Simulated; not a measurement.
MgSe in the zincblende structure, relaxed with r2SCAN: space group F-43m (No. 216), cubic; a = 5.947 Å in the conventional setting, 26.29 Å³ an atom. Around Mg lie 4 Se at 2.58 Å; around Se lie 4 Mg at 2.58 Å. It was then strained (epitaxial in the plane normal to [111]), atoms relaxed again within the symmetry left. Unstrained, HSE06 gives 3.620 eV (Γ, 6×6×6 mesh), and the band edges keep their places in every row. The normal direction was relaxed to zero stress. Only one sign of strain is shown, since it lowers the symmetry, and equivalent edge states can then move with another slope on the other side. Stress is positive in compression. Simulation only: spin-unpolarised, and no claim that this is the phase found in nature.

Axes as in this cell:
```
CELL_PARAMETERS angstrom
0.00000 2.97354 2.97354
2.97354 0.00000 2.97354
2.97354 2.97354 0.00000
ATOMIC_POSITIONS crystal
Mg 0.00000 0.00000 0.00000
Se 0.25000 0.25000 0.25000
```

```csv
strain (%),ε,"ΔE_g, HSE06 (eV)","Δin-plane stress (σ_xx − σ_xy), r2SCAN (GPa)"
+1.0,+0.0100,-0.131,-0.91
+2.0,+0.0200,-0.263,-1.76
+3.29,+0.0329,-0.427,-2.83
+4.0,+0.0400,-0.515,-3.39
```

**Fit ΔE_g = a x + b x² to these rows by least squares, with x = ε.** The normal equations take Σx² = 3.182e-03, Σx³ = 1.086e-04, Σx⁴ = 3.902e-06, ΣxΔE = -4.122e-02 and Σx²ΔE = -1.404e-03, and give a = -13.34 eV, b = +11.5 eV; the largest residual is 0.001 eV.

**Fit the change of in-plane stress (σ_xx − σ_xy) in the same way.** Δin-plane stress (σ_xx − σ_xy) = -91.9 x + (180) x² GPa. The slope, 92 GPa, is the biaxial modulus of the film.

**Predict the withheld row at +3.0 % (x = +0.0300).** ΔE_g ≈ -13.34 × (+0.0300) + (11.5) × (+0.0300)² = -0.390 eV, and Δin-plane stress (σ_xx − σ_xy) ≈ -2.60 GPa. The runs give -0.390 eV and -2.60 GPa, off by 0.000 eV and 0.00 GPa.

Spin-orbit coupling is left out.

Wall time of the runs with 2 atoms in the input: r2SCAN single point (6 runs), 2.6 to 5.1 s each on 2 to 4 threads; HSE06 single point (6 runs), 22 to 42 s each on 2 to 4 threads, plus one NVIDIA H100 GPU for 4 of the runs. They ran on 2 to 4 threads of AMD EPYC 7R13 (Zen 3) or Arm Neoverse V1 (where recorded), plus one NVIDIA H100 GPU for 4 of the runs. The times give a sense of scale, and aren't a controlled comparison. Some hosts were shared with other jobs. The program was a development build.
